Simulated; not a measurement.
Free-standing sheet of Nb2S2N (a trial structure of the M2XT2 fcc type), relaxed with PBE+D3(BJ):

```
Nb N S
1.0
     3.27315    0.00000    0.00000
    -1.63658    2.83463    0.00000
     0.00000    0.00000   36.11224
Nb N S
2 1 2
Cartesian
  0.0000 1.8898 18.1406
  1.6366 0.9449 15.8594
  0.0000 0.0000 17.0000
  1.6366 0.9449 19.7482
  0.0000 1.8898 14.2518
```

Level of theory: DFT PBE+D3(BJ), scalar-relativistic, plane waves, PAW. Settings: cutoff 420 eV, Γ-centred mesh 12×12×1 on the computed 5-atom cell, Gaussian smearing of 0.10 eV; no spin polarisation. No periodic images along c.

```json
{"Band gap on the sampled k points": "none (metal)", "Work function": "5.40 eV"}
```

Problem. What does r2SCAN give at the same atoms (12×12×1 mesh, 500 eV)?

Solution. Band gap on the sampled k points none (metal); work function 5.54 eV.

Wall-clock times with 5 atoms in the input: r2SCAN single point, 47 s; PBE+D3(BJ) single point, 86 s. They ran on one thread (processor not recorded). This isn't a like-for-like benchmark. The program was a development build.
